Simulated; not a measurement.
Method: DFT PBE, scalar-relativistic, plane waves, PAW. Settings: cutoff 420 eV, Γ-centred meshes spaced at most about 0.3 Å⁻¹, and about 0.25 Å⁻¹ or finer for metals (2π included), Gaussian smearing. No spin polarisation.

Each guess is relaxed in cell and atoms at zero pressure, on a coarse mesh first where it starts far from rest and then on a converged one. The steps can't lower the symmetry of the start, but it can rise. Energies are static (0 K, no zero-point motion).

Two unrelaxed guesses for Cd₃TeSe₂:

A.

```
CELL_PARAMETERS angstrom
3.14735 1.81713 4.95580
-3.14735 1.81713 4.95580
0.00000 -3.63425 4.95580
ATOMIC_POSITIONS crystal
Cd 0.00000 0.50000 0.00000
Cd 0.50000 0.00000 0.00000
Cd 0.00000 0.00000 0.50000
Te 0.00000 0.00000 0.00000
Se 0.62572 0.62572 0.62572
Se 0.37428 0.37428 0.37428
```

B.

```
CELL_PARAMETERS angstrom
4.25287 0.00000 0.00000
-2.12643 3.68309 0.00000
0.00000 0.00000 20.82219
ATOMIC_POSITIONS crystal
Cd 0.66667 0.33333 0.00000
Cd 0.66667 0.33333 0.33333
Cd 0.66667 0.33333 0.66667
Cd 0.33333 0.66667 0.16667
Cd 0.33333 0.66667 0.50000
Cd 0.33333 0.66667 0.83333
Te 0.66667 0.33333 0.45833
Te 0.33333 0.66667 0.62500
Se 0.66667 0.33333 0.12500
Se 0.66667 0.33333 0.79167
Se 0.33333 0.66667 0.29167
Se 0.33333 0.66667 0.95833
```

Question: Where do they end, and which end is lower?

Answer: B ends lower, by 0.66 eV/atom. A: R-3m at 28.3 Å³/atom → R-3m at 27.7 Å³/atom; B: P3m1 at 27.2 Å³/atom → P3m1 at 31.8 Å³/atom. Counting Se or Te atoms around Cd (for each partner element, those within 1.25 times its shortest distance or 1.15 times the sum of covalent radii, where it is the nearest in units of that sum or under 1.3; a plus sign parts groups by distance over the sum of covalent radii), the end of A has Cd 2+4 and the end of B has Cd 4. The end of A holds Se–Se pairs (shortest 2.38 Å); in the end of B the shortest Se–Se distance is 4.36 Å. End of A. Conventional cell: a = 6.148 Å, c = 15.233 Å. Cd has 4 Cd at 3.07 Å, 2 Te at 3.10 Å and 4 Se at 3.30 Å; around Te lie 6 Cd at 3.10 Å and 6 Se at 3.80 Å; Se is surrounded by 1 Se at 2.38 Å, 6 Cd at 3.30 Å and 3 Te at 3.80 Å. End of B. Conventional cell: a = 4.482 Å, c = 21.964 Å. Cd on its first site has 4 Se at 2.69–2.71 Å; Te on its first site is surrounded by 4 Cd at 2.81–2.87 Å; Se on its first site is surrounded by 4 Cd at 2.69–2.71 Å; 9 more sites not described.

Ends held by symmetry can be saddle points. Neither end is the lowest form computed: that has Te and Se ordered on zinc blende sites, space group I-4m2 (No. 119) and lies 5 meV/atom below the better end. Spin–orbit coupling, which can matter for Te, is left out. Some types were kept out of the candidates beforehand, so the set may lack a known form.
